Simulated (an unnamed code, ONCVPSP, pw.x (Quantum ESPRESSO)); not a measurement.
**pw.x on fcc Ti: one setting changed**

Potential: optimised norm-conserving Vanderbilt (ONCV), ONCVPSP 4.0.1.1 (patched build), PBE; core [Ar], reference 3d2 4s2; waves: 4s: rc 2.45 bohr, ncon 4, nbas 7, qcut 3.2 1/bohr, 2 projectors, debl 2.3 Ha; p scattering state at 0.16 Ha: rc 2.20 bohr, ncon 4, nbas 8, qcut 4.5 1/bohr, local; 3d: rc 2.50 bohr, ncon 3, nbas 7, qcut 6.5 1/bohr, 2 projectors, debl 1.4 Ha; local part: the p channel; core correction: Teter function, fcfact 2.5, rcfact 1.65.

The reference run (k-mesh 14³, cutoffs 50/200 Ry, Fermi–Dirac 0.01 Ry, mixing_beta 0.4, conv_thr 1e-9, no spin) gives 0.87 GPa at 17.482 Å³/atom, where all-electron LAPW gives -0.10 GPa. This run, with its own iteration cap, changes nbnd to 1, a wrong or extreme entry chosen on purpose.

```
&control
  calculation='scf', prefix='x', pseudo_dir='./', outdir='./tmp', tstress=.true., disk_io='none'
/
&system
  ibrav=0, nat=1, ntyp=1, ecutwfc=50, ecutrho=200, nbnd=1,
  occupations='smearing', smearing='fd', degauss=0.01
/
&electrons
  conv_thr=1e-09, mixing_beta=0.4, electron_maxstep=70
/
ATOMIC_SPECIES
Ti 1.0 Ti.UPF
CELL_PARAMETERS angstrom
  0.00000000 2.05993590 2.05993590
  2.05993590 0.00000000 2.05993590
  2.05993590 2.05993590 0.00000000
ATOMIC_POSITIONS crystal
Ti 0.0000 0.0000 0.0000
K_POINTS automatic
14 14 14 0 0 0
```

```bash
pw.x < Ti.scf.in > Ti.scf.out
```

Question: How does the run end?

Answer: It stops with "setup: too few bands". There must be at least as many bands as half the electrons, and more with smearing.

```
Error in routine setup (1):
     too few bands
```

The run took about 0.1 s on one core of a shared host (Neoverse-N1, 64 threads, 124 GiB, load 35).

Quantum ESPRESSO was version 7.5.
